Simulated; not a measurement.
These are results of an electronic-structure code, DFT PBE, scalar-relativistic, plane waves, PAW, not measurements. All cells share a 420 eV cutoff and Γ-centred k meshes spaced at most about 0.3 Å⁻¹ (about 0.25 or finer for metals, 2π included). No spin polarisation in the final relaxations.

All energies are static (0 K, no zero-point motion).

Two forms of Y2Ge3 were relaxed alike.

A.

```yaml
crystal:
  lattice:
    - [7.87309, 0.00000, 0.00000]
    - [0.00000, 4.12282, 0.00000]
    - [0.00000, 0.00000, 6.90116]
  atoms:
    - { symbol: Y, position: [0.00000, 0.50000, 0.50000] }
    - { symbol: Y, position: [0.25000, 0.50000, 0.96960] }
    - { symbol: Y, position: [0.75000, 0.50000, 0.03040] }
    - { symbol: Y, position: [0.50000, 0.50000, 0.50000] }
    - { symbol: Ge, position: [0.45823, 0.00000, 0.18288] }
    - { symbol: Ge, position: [0.95823, 0.00000, 0.81712] }
    - { symbol: Ge, position: [0.25000, 0.00000, 0.63411] }
    - { symbol: Ge, position: [0.04177, 0.00000, 0.18288] }
    - { symbol: Ge, position: [0.54177, 0.00000, 0.81712] }
    - { symbol: Ge, position: [0.75000, 0.00000, 0.36589] }
```

B.

```yaml
crystal:
  lattice:
    - [7.26526, 0.00000, 0.00000]
    - [0.00000, 7.26526, 0.00000]
    - [0.00000, 0.00000, 4.20244]
  atoms:
    - { symbol: Y, position: [0.67884, 0.17884, 0.50000] }
    - { symbol: Y, position: [0.17884, 0.32116, 0.50000] }
    - { symbol: Y, position: [0.32116, 0.82116, 0.50000] }
    - { symbol: Y, position: [0.82116, 0.67884, 0.50000] }
    - { symbol: Ge, position: [0.50000, 0.50000, 0.00000] }
    - { symbol: Ge, position: [0.00000, 0.00000, 0.00000] }
    - { symbol: Ge, position: [0.87628, 0.37628, 0.00000] }
    - { symbol: Ge, position: [0.37628, 0.12372, 0.00000] }
    - { symbol: Ge, position: [0.12372, 0.62372, 0.00000] }
    - { symbol: Ge, position: [0.62372, 0.87628, 0.00000] }
```

Question: Which form is favoured at zero pressure, and by what margin per atom?

Answer: A is lower, by 31 meV/atom. A has space group Pmma (No. 51), 22.4 Å³/atom and no gap on its mesh; B has space group P4/mbm (No. 127), 22.2 Å³/atom and no gap. Counting Ge atoms around Y (those within 1.25 times the shortest such distance or 1.15 times the sum of covalent radii, 1.27 where that leaves under three; a plus sign parts nearer from farther groups; a slash parts the counts of unlike sites), A has Y 8/10 and B has Y 6+4. A holds Ge–Ge chains (shortest 2.61 Å); B holds Ge–Ge pairs (shortest 2.54 Å). In A, around Y on a site of symmetry 2/m lie 8 Ge at 3.00–3.02 Å; Y on a site of symmetry mm2 has 10 Ge at 3.02–3.26 Å; around Ge on a site of symmetry m lie 2 Ge at 2.61–2.62 Å, 4 Y at 3.02 Å, 2 Y at 3.26 Å and 1 Ge at 3.28 Å; 1 more site not described. In B, Y has 6 Ge at 2.92–3.07 Å, 4 Ge at 3.40 Å and 5 Y at 3.67–3.78 Å; around Ge on a site of symmetry 4/m lie 4 Ge at 2.88 Å and 8 Y at 3.40 Å; Ge on a site of symmetry m2m has 1 Ge at 2.54 Å, 2 Ge at 2.88 Å and 6 Y at 2.92–3.07 Å. Both come from invented guesses.

Cells relaxed within their symmetry can be saddle points. The Pmma cell of Y2Ge3 came from shaking the P4/mbm one.

Of two of the runs behind this (PBE cell relaxation; inputs of 10 atoms), the shorter took 2.3 min of wall time and the longer 2.8 min, on one thread of Intel Xeon 6975P-C (Granite Rapids). Launch command: `dft run input.yaml --threads 1 --pin off --max-ram 2560MiB --backend cpu --events-out ev --progress --plain --runs-dir out`. The hosts were shared with other jobs. The program was a development build.
